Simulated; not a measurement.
**RbGdS2: relaxation**

The input file (plane waves):

```yaml
crystal:
  lattice:
    - [2.045173, 3.542341, 0.0]
    - [-2.045173, 3.542341, 0.0]
    - [-2.045173, 1.180777, 7.465427]
  atoms:
    - { symbol: Rb, position: [0.0, 0.0, 0.0] }
    - { symbol: Gd, position: [0.5, 0.0, 0.5], spin: 7, spin_axis: [0.5, 0.86603, 0.0] }
    - { symbol: S, position: [0.23407, 0.53186, 0.70221] }
    - { symbol: S, position: [0.76593, 0.46814, 0.29779] }
kpoints:
  mp_grid: { grid: [5, 5, 5], shift: [0, 0, 0] }
magnetization:
  noncollinear: true
  spin_orbit: true
scf:
  occupations: { method: cold, width: 0.0703 }
  lower_state_search: "off"
hamiltonian:
  pseudopotentials: { kind: paw_fr }
  xc: pbe
  hubbard:
    projectors: all-electron-ortho-atomic
    sites: [{ species: Gd, l: f, u: 7.6, j: 0.95 }]
basis:
  ecutwfc: 420
  fft_grid_basis: typed
relax:
  max_steps: 80
  cell: { p_target: 0.0 }
output:
  forces: true
  stress: true
  eigenvalues: true
  bader: true
  populations: true
  elf: true
  write_potential: true
  volumetric_format: npy
  dos:
    e_range: [-12, 8]
    de: 0.05
    projected: { site_lists: { Gd: [Gd], Rb: [Rb], S: [S] } }
    method: { smearing: { sigma: 0.1, scheme: gaussian } }
  write_density: true
checkpoint:
  read: saved_state
```

Run with:

```bash
dft run input.yaml --threads 2 --pin off --max-ram 2560MiB --backend cpu --events-out ev --progress --plain --runs-dir out
```

Origin of the cell: a known structure type with other elements, at an estimated volume, so it need not be a known compound.

The saved state is a converged single point of the same cell, with its larger moments on Gd2 (non-collinear).

Steps («new basis» is an SCF on plane waves selected anew at the same cell):

```tsv
step	ΔF (meV/atom)	max force component (eV/Å)	P (GPa)	volume (Å³)	SCF iterations	step was
1	0.0	0.272	1.87	108.17	12	accepted
2	-11.9	0.093	0.16	113.73	8	accepted
3	-12.2	0.103	-0.41	114.45	5	accepted
4	-12.6	0.002	-0.03	113.85	4	accepted
5	-12.8	0.002	-0.02	113.85	5	new basis
```

Before:

Space group R-3m (No. 166); the run's cell has a = 4.090 Å, b = 4.090 Å, c = 7.830 Å, α = 74.86°, β = 90.00°, γ = 60.00°. Shortest distances: Gd–S 2.80 Å, Rb–S 3.24 Å.

The relaxed structure.

Space group R-3m (No. 166); the run's cell has a = 4.136 Å, b = 4.136 Å, c = 8.046 Å, α = 75.10°, β = 90.00°, γ = 60.00°. Shortest distances: Gd–S 2.81 Å, Rb–S 3.35 Å.

```yaml
crystal:
  lattice:
    - [2.06823, 3.58229, 0.00000]
    - [-2.06816, 3.58225, 0.00009]
    - [-2.06836, 1.19416, 7.68342]
  atoms:
    - { symbol: Rb, position: [0.00000, 0.00000, 0.00000] }
    - { symbol: Gd, position: [0.50000, 0.00000, 0.50000] }
    - { symbol: S, position: [0.23123, 0.53753, 0.69375] }
    - { symbol: S, position: [0.76877, 0.46247, 0.30625] }
```

| Property | Result |
| --- | --- |
| Free energy lowered by | 12.8 meV/atom |
| Volume change | 5.25 % |
| Final pressure | -0.02 GPa |
| Relaxation steps listed | 5 |
| Gap on the mesh | 2.13 eV |
| Total moment | 6.83 μB |

Caveats: the magnetic state was chosen at the start cell and may not be the lowest after relaxing; the relaxation held the start's symmetry, so the end may be a saddle point.

The run took 8.3 min on 2 threads of Arm Neoverse V1, with other jobs on the host, peak memory 1.6 GiB, from a saved density.
